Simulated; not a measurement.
## Notes on LuBRh$_{3}$

```yaml
crystal:
  lattice:
    - [5.69950, 0.00000, 0.00000]
    - [0.00869, 4.30260, 0.00000]
    - [0.00000, 0.00000, 18.55067]
  atoms:
    - { symbol: Rh, position: [0.12314, 0.50950, 0.46702] }
    - { symbol: Rh, position: [0.88160, 0.98218, 0.54180] }
    - { symbol: Rh, position: [0.61267, 0.53732, 0.45820] }
    - { symbol: B, position: [0.88030, 0.49918, 0.53720] }
    - { symbol: Lu, position: [0.34430, 0.00962, 0.53939] }
```

The numbers come from plane-wave PAW DFT: r2SCAN, dipole correction along c, no spin polarisation, 500 eV, 3×4×1 (shifted by 0.5, 0, 0 steps) k points, fermi-dirac occupations (width 0.1 eV). Nothing was relaxed.

**Question.** Metal or insulator?

**Answer.** It is a metal, with about 5.8 states/eV a cell as the mean within 0.25 eV of the Fermi level, mostly Rh d (67 %).

**Question.** Is it stable against the elements?

**Answer.** 0.71 eV an atom against the elements' usual phases (free molecules for gases, crystals otherwise, with no correction for O₂ or N₂), so at this geometry it isn't bound against them. Relaxing would lower it.

**Question.** Give the Bader charges.

**Answer.** Bader charges in e: Lu +1.62, B +0.22, Rh -0.77 to -0.47. In the mean Lu gives up most and Rh takes most.

**Question.** Where is the largest force?

**Answer.** The largest is on Rh3: 2.07 eV/Å, components (0.45, -0.15, 2.01). It makes 33° with the line to a nearest neighbour, B4 at 2.12 Å, pointing towards it.

Origin: a slab in vacuum, so it need not be a known compound. Caveats: the exchange-correlation potential is rough where the density is thin; many states at the Fermi level without spin polarisation, so a magnetic state may lie lower; the k mesh is coarse if the cell is a metal; atoms or cell far from equilibrium; stress is the mean over slab and vacuum.

Timing: the run behind this (5 atoms in its input) took 91 s (wall time) on one thread (processor not recorded). The program was a development build.
